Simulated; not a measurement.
This trial cell of Si3Ge2 was written down by chemical analogy (I4_1/amd, No. 141). Its size is a guess.

```cif
data_structure
_symmetry_space_group_name_H-M 'P 1'
_symmetry_Int_Tables_number 1
_cell_length_a 14.0483
_cell_length_b 14.0483
_cell_length_c 14.0483
_cell_angle_alpha 164.042
_cell_angle_beta 164.042
_cell_angle_gamma 22.642
_cell_volume 209.52
loop_
_atom_site_label
_atom_site_type_symbol
_atom_site_fract_x
_atom_site_fract_y
_atom_site_fract_z
_atom_site_occupancy
Si1 Si 0.80000 0.80000 0.00000 1
Si2 Si 0.75000 0.25000 0.50000 1
Si3 Si 0.20000 0.20000 0.00000 1
Si4 Si 0.00000 0.00000 0.00000 1
Si5 Si 0.95000 0.45000 0.50000 1
Si6 Si 0.55000 0.05000 0.50000 1
Ge1 Ge 0.35000 0.85000 0.50000 1
Ge2 Ge 0.40000 0.40000 0.00000 1
Ge3 Ge 0.60000 0.60000 0.00000 1
Ge4 Ge 0.15000 0.65000 0.50000 1
```

Level of theory: DFT PBE, scalar-relativistic, plane waves, PAW. Cutoff 420 eV, Gaussian smearing, Γ-centred meshes. Cell and atoms relax first on a coarse mesh, the cell is then made exact in the group found at 0.06 to 0.08 Å, and last on a converged mesh; the steps can't lower the symmetry of their start. No spin polarisation.

A guess keeps its type if space group and coordination stay and the shape of the cell changes little (axis ratios within about 15 %, angles within 6°); the volume may change.

Q: Does it keep its structure type, or change into something else?

A: It keeps its type. The symmetry stays I4_1/amd (No. 141). The volume per atom grows by 3.4 %, from 21.0 to 21.7 Å³. The shortest distance goes from 2.39 Å (Si–Ge, Ge–Ge and Si–Si) to 2.39 Å (Si–Si). The ratio c/a of the conventional cell changes by a factor of 1.00. Counting neighbours within 15 % of an atom's shortest distance, the start has Ge 4, Si 4 and the end Ge 4, Si 4.

The last run used a 12×12×12 mesh for its 10-atom cell and Gaussian smearing of 0.02 eV. A later test with randomly moved atoms came back to the same energy, though modes that don't fit the test's cell weren't probed.

Timing: of two of the runs behind this (PBE cell relaxation; inputs of 10 atoms), the shorter took 90 s of wall time and the longer 7.9 min, on one thread of Arm Neoverse V2. Launch command: `dft run input.yaml --threads 1 --pin off --max-ram 2560MiB --backend cpu --events-out ev --progress --plain --runs-dir out`. The hosts were shared, so the times are rough. The program was a development build.
